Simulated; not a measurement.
Method: DFT PBE, scalar-relativistic, plane waves, PAW. All cells share a 420 eV cutoff and Γ-centred k meshes spaced at most about 0.3 Å⁻¹ (2π included). No spin polarisation.

Temperature and zero-point effects are left out.

**Question.** Order these relaxed structures of SnGe3O8 by energy, lowest first, with the energy over the lowest of them.
A.

```
Sn Ge O
1.0
     3.21021   -3.25636    0.00000
     3.21021    3.25636    0.00000
     0.00000    0.00000    5.99149
Sn Ge O
1 3 8
Direct
  0.50000 0.50000 0.50000
  0.00000 0.00000 0.75670
  0.00000 0.00000 0.24330
  0.50000 0.50000 0.00000
  0.69905 0.69905 0.76598
  0.69905 0.69905 0.23402
  0.80669 0.19331 0.00000
  0.81871 0.18129 0.50000
  0.30095 0.30095 0.76598
  0.30095 0.30095 0.23402
  0.19331 0.80669 0.00000
  0.18129 0.81871 0.50000
```

B.

```
Sn Ge O
1.0
     3.53082    2.03852    2.67462
    -3.53082    2.03852    2.67462
     0.00000   -4.07704    2.67462
Sn Ge O
1 3 8
Direct
  0.50000 0.50000 0.50000
  0.00000 0.00000 0.50000
  0.00000 0.50000 0.00000
  0.50000 0.00000 0.00000
  0.32591 0.65519 0.86724
  0.65519 0.86724 0.32591
  0.17853 0.17853 0.17853
  0.86724 0.32591 0.65519
  0.67409 0.34481 0.13276
  0.34481 0.13276 0.67409
  0.82147 0.82147 0.82147
  0.13276 0.67409 0.34481
```

**Answer.** A (0 meV/atom), B (147 meV/atom). Forms: A Cmmm; B R-3. Counting O atoms around Ge and Sn (those within 1.25 times the shortest such distance or 1.15 times the sum of covalent radii, 1.27 where that leaves under three; a plus sign parts nearer from farther groups): A has Sn 6, Ge 6; B has Sn 6+2, Ge 6. Both come from invented guesses. Shaken at random and relaxed again, A came back. Shaken at random and relaxed again, B came back.

Cells without such a test can be saddle points. Some types were kept out of the candidates beforehand, so the set may lack a known form.
